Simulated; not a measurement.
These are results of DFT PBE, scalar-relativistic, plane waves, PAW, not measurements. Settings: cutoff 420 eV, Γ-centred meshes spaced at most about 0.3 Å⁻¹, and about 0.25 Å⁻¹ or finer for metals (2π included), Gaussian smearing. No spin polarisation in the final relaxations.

All energies are static (0 K, no zero-point motion).

Two relaxed structures of PdPtSe₂:

A.

```
CELL_PARAMETERS angstrom
3.91350 0.00000 0.00000
-1.95675 3.38919 0.00000
0.00000 0.00000 5.73647
ATOMIC_POSITIONS crystal
Pd 0.00000 0.00000 0.50000
Pt 0.00000 0.00000 0.00000
Se 0.33333 0.66667 0.76729
Se 0.66667 0.33333 0.23271
```

B.

```
CELL_PARAMETERS angstrom
4.14671 0.00000 0.00000
0.00000 4.14671 0.00000
0.00000 0.00000 8.32453
ATOMIC_POSITIONS crystal
Pd 0.00000 0.50000 0.50000
Pd 0.50000 0.00000 0.50000
Pt 0.00000 0.00000 0.21726
Pt 0.00000 0.00000 0.78274
Se 0.50000 0.50000 0.31550
Se 0.50000 0.50000 0.68450
Se 0.00000 0.50000 0.00000
Se 0.50000 0.00000 0.00000
```

Problem. Which is lower in energy, and by how much?

Solution. A is lower, by 0.32 eV/atom. A has Pd and Pt ordered on nickel arsenide sites, space group P-3m1 (No. 164), 19.0 Å³/atom and no gap on its mesh; B has space group P4/mmm (No. 123), 17.9 Å³/atom and no gap. Counting Se atoms around Pd and Pt (those within 1.25 times the shortest such distance or 1.15 times the sum of covalent radii, 1.27 where that leaves under three; a plus sign parts nearer from farther groups), A has Pd 6, Pt 6 and B has Pd 4, Pt 4+4. The lower one is the more open, so pressure narrows the difference. Both come from invented guesses.

These runs have no spin–orbit coupling, which can matter for Pt. A magnetic state wasn't ruled out in cells without spin, among them P-3m1. Cells relaxed within their symmetry can be saddle points.

Of two of the runs behind this (PBE cell relaxation; inputs of 4 to 8 atoms), the shorter needed 2 min of wall time and the longer 7.4 min, on one thread of Arm Neoverse V2. Launch command: `dft run input.yaml --threads 1 --pin off --max-ram 2560MiB --backend cpu --events-out ev --progress --plain --runs-dir out`. The hosts were shared, and the program was a development build.
